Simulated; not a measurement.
Theory: DFT PBE, scalar-relativistic, plane waves, PAW. All cells share a 420 eV cutoff and Γ-centred k meshes spaced at most about 0.3 Å⁻¹ (about 0.25 or finer for metals, 2π included). No spin polarisation.

Each guess is relaxed in cell and atoms at zero pressure, on a coarse mesh first where it starts far from rest and then on a converged one. The steps can't lower the symmetry of the start, but it can rise. Energies are static (0 K, no zero-point motion).

Two unrelaxed guesses for Sc2InN3:

A.

```yaml
crystal:
  lattice:
    - [2.60955, 1.50663, 3.77396]
    - [-2.60955, 1.50663, 3.77396]
    - [0.00000, -3.01325, 3.77396]
  atoms:
    - { symbol: Sc, position: [0.62922, 0.62922, 0.62922] }
    - { symbol: Sc, position: [0.37078, 0.37078, 0.37078] }
    - { symbol: In, position: [0.00000, 0.00000, 0.00000] }
    - { symbol: N, position: [0.00000, 0.50000, 0.00000] }
    - { symbol: N, position: [0.50000, 0.00000, 0.00000] }
    - { symbol: N, position: [0.00000, 0.00000, 0.50000] }
```

B.

```yaml
crystal:
  lattice:
    - [3.42648, 0.00000, 0.00000]
    - [-1.71324, 2.96742, 0.00000]
    - [0.00000, 0.00000, 8.38722]
  atoms:
    - { symbol: Sc, position: [0.33333, 0.66667, 0.65599] }
    - { symbol: Sc, position: [0.66667, 0.33333, 0.34401] }
    - { symbol: In, position: [0.00000, 0.00000, 0.00000] }
    - { symbol: N, position: [0.33333, 0.66667, 0.16590] }
    - { symbol: N, position: [0.66667, 0.33333, 0.83410] }
    - { symbol: N, position: [0.00000, 0.00000, 0.50000] }
```

Question: Which guess leads to the lower structure, and by how much?

Answer: B ends lower, by 0.78 eV/atom. A: R-3m at 14.8 Å³/atom → R-3m at 15.5 Å³/atom; B: P-3m1 at 14.2 Å³/atom → P-3m1 at 12.0 Å³/atom. Counting N atoms around In and Sc (those within 1.25 times the shortest such distance or 1.15 times the sum of covalent radii), the end of A has Sc 3, In 6 and the end of B has Sc 6, In 6. End of A. Conventional cell: a = 5.899 Å, c = 9.255 Å. Sc is surrounded by 3 N at 2.06 Å, 1 In at 2.70 Å and 3 In at 3.43 Å; around In lie 6 N at 2.30 Å, 2 Sc at 2.70 Å and 6 Sc at 3.43 Å; N has 2 Sc at 2.06 Å and 2 In at 2.30 Å. End of B. Conventional cell: a = 3.251 Å, c = 7.860 Å. Sc has 6 N at 2.25–2.28 Å, 9 Sc at 3.21–3.25 Å and 3 In at 3.23 Å; In is surrounded by 6 N at 2.34 Å, 6 Sc at 3.23 Å and 6 In at 3.25 Å; around N on a site of symmetry 3m lie 3 Sc at 2.25 Å and 3 In at 2.34 Å; 1 more site not described.

Ends held by symmetry can be saddle points.
